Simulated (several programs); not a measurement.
**Many methods on one cell: InGaN₂ (ordering on wurtzite)**

InGaN₂ as one 4-atom ordering (P3m1) on the wurtzite lattice, relaxed with r2SCAN in the unnamed code, was computed with several methods. Space group P3m1 (No. 156), trigonal; conventional cell a = 3.359 Å, c = 5.505 Å, 13.45 Å³ an atom. Ga is surrounded by 4 N at 1.92–2.03 Å; In is surrounded by 4 N at 2.10–2.18 Å; N is surrounded by 1 Ga at 1.92 Å and 3 In at 2.10 Å; N is surrounded by 3 Ga at 2.03 Å and 1 In at 2.18 Å. Values at 0 K without nuclear motion; spin polarisation is off, and the phase may be a hypothetical one.

```cif
data_structure
_symmetry_space_group_name_H-M 'P 1'
_symmetry_Int_Tables_number 1
_cell_length_a 3.3594
_cell_length_b 3.3594
_cell_length_c 5.5048
_cell_angle_alpha 90.000
_cell_angle_beta 90.000
_cell_angle_gamma 120.000
_cell_volume 53.80
loop_
_atom_site_label
_atom_site_type_symbol
_atom_site_fract_x
_atom_site_fract_y
_atom_site_fract_z
_atom_site_occupancy
Ga1 Ga 0.33333 0.66667 0.00242 1
In1 In 0.66667 0.33333 0.50027 1
N1 N 0.33333 0.66667 0.35170 1
N2 N 0.66667 0.33333 0.89561 1
```

Gaps and times are for a single point on this cell; volume and bulk modulus come from each method's own relaxation or energy curve at fixed shape, which is too stiff where a cell has free coordinates or axes. Times are rough, from shared hosts (Arm Neoverse V1; Intel Xeon 6975P-C; Intel Xeon Platinum 8375C CPU @ 2.90GHz), and each method has its own mesh and cell size. A double dagger marks a value from a curve with shape and coordinates held. PM6 (MOPAC), PM7 (MOPAC), GFN2-xTB (tblite) treat a cluster of cells at its zone centre, which samples few k points: where these miss a band edge, the gap comes out too large for that reason alone. Gaps from k meshes are read at a limited set of points (mesh, symmetry points, PBE's band edges), so each method's own least gap may be somewhat smaller. xTB and the PM methods were fitted mostly to molecules, and can miss a solid's gap by electronvolts. Minimal bases can be far off for gaps. Times of the plane-wave ladder aren't listed, since it ran on unlike processors and cards. GLLB-SC's gap includes the derivative discontinuity. G0W0 is at finite bands, cutoff and mesh. d marks a direct gap, i an indirect one (no mark: not told apart).

```json
{"method": "light PBE (260 eV and a coarse mesh)", "kind": "light plane-wave", "gap (eV)": "0.30 d", "own volume (Å³/atom)": "–", "bulk modulus (GPa)": "–", "atoms computed": "4", "processor time": "1 s"}
{"method": "PM7 (MOPAC)", "kind": "semi-empirical", "gap (eV)": "5.48", "own volume (Å³/atom)": "13.64‡", "bulk modulus (GPa)": "280‡", "atoms computed": "cluster", "processor time": "–"}
{"method": "PM6 (MOPAC)", "kind": "semi-empirical", "gap (eV)": "5.54", "own volume (Å³/atom)": "–", "bulk modulus (GPa)": "–", "atoms computed": "cluster", "processor time": "–"}
{"method": "PBE", "kind": "semilocal", "gap (eV)": "0.35 d", "own volume (Å³/atom)": "13.88", "bulk modulus (GPa)": "142‡", "atoms computed": "4", "processor time": "–"}
{"method": "GFN2-xTB (tblite)", "kind": "tight binding", "gap (eV)": "0.90", "own volume (Å³/atom)": "12.49‡", "bulk modulus (GPa)": "118‡", "atoms computed": "cluster", "processor time": "–"}
{"method": "r2SCAN", "kind": "semilocal", "gap (eV)": "0.67 d", "own volume (Å³/atom)": "13.45", "bulk modulus (GPa)": "164‡", "atoms computed": "4", "processor time": "–"}
{"method": "PBE/SZV (CP2K)", "kind": "small basis", "gap (eV)": "0.37 d", "own volume (Å³/atom)": "14.45‡", "bulk modulus (GPa)": "137‡", "atoms computed": "4", "processor time": "–"}
{"method": "GLLB-SC (GPAW)", "kind": "model potential", "gap (eV)": "0.75", "own volume (Å³/atom)": "–", "bulk modulus (GPa)": "–", "atoms computed": "4", "processor time": "–"}
{"method": "PBE/single zeta (GPAW)", "kind": "small basis", "gap (eV)": "0.38 d", "own volume (Å³/atom)": "–", "bulk modulus (GPa)": "–", "atoms computed": "4", "processor time": "–"}
{"method": "PBE/DZVP (CP2K)", "kind": "small basis", "gap (eV)": "0.35 d", "own volume (Å³/atom)": "14.07‡", "bulk modulus (GPa)": "144‡", "atoms computed": "4", "processor time": "–"}
{"method": "PBE+SOC", "kind": "semilocal", "gap (eV)": "0.35 d", "own volume (Å³/atom)": "–", "bulk modulus (GPa)": "–", "atoms computed": "4", "processor time": "–"}
{"method": "G0W0@PBE (140 eV screening cutoff)", "kind": "many-body", "gap (eV)": "0.83", "own volume (Å³/atom)": "–", "bulk modulus (GPa)": "–", "atoms computed": "4", "processor time": "–"}
{"method": "PBE0", "kind": "hybrid", "gap (eV)": "2.06 d", "own volume (Å³/atom)": "–", "bulk modulus (GPa)": "–", "atoms computed": "4", "processor time": "–"}
{"method": "HSE06", "kind": "hybrid", "gap (eV)": "1.41 d", "own volume (Å³/atom)": "–", "bulk modulus (GPa)": "–", "atoms computed": "4", "processor time": "–"}
{"method": "G0W0@HSE06 (140 eV screening cutoff)", "kind": "many-body", "gap (eV)": "1.56", "own volume (Å³/atom)": "–", "bulk modulus (GPa)": "–", "atoms computed": "4", "processor time": "–"}
{"method": "G0W0@r2SCAN (210 eV screening cutoff)", "kind": "many-body", "gap (eV)": "1.09", "own volume (Å³/atom)": "–", "bulk modulus (GPa)": "–", "atoms computed": "4", "processor time": "–"}
```

Against HSE06 (1.41 eV) and with closed or daggered gaps left aside, the nearest gap at the points sampled is that of G0W0@HSE06 (140 eV screening cutoff) (+0.15 eV) and the farthest that of PM6 (MOPAC) (+4.13 eV). HSE06 is only a yardstick of convenience, and nearness to it can be luck.

Volumes against r2SCAN's: PBE +3.2 %.

Runs without a result: GFN1-xTB (tblite) (single point).

Only the rows marked +SOC include spin-orbit coupling.
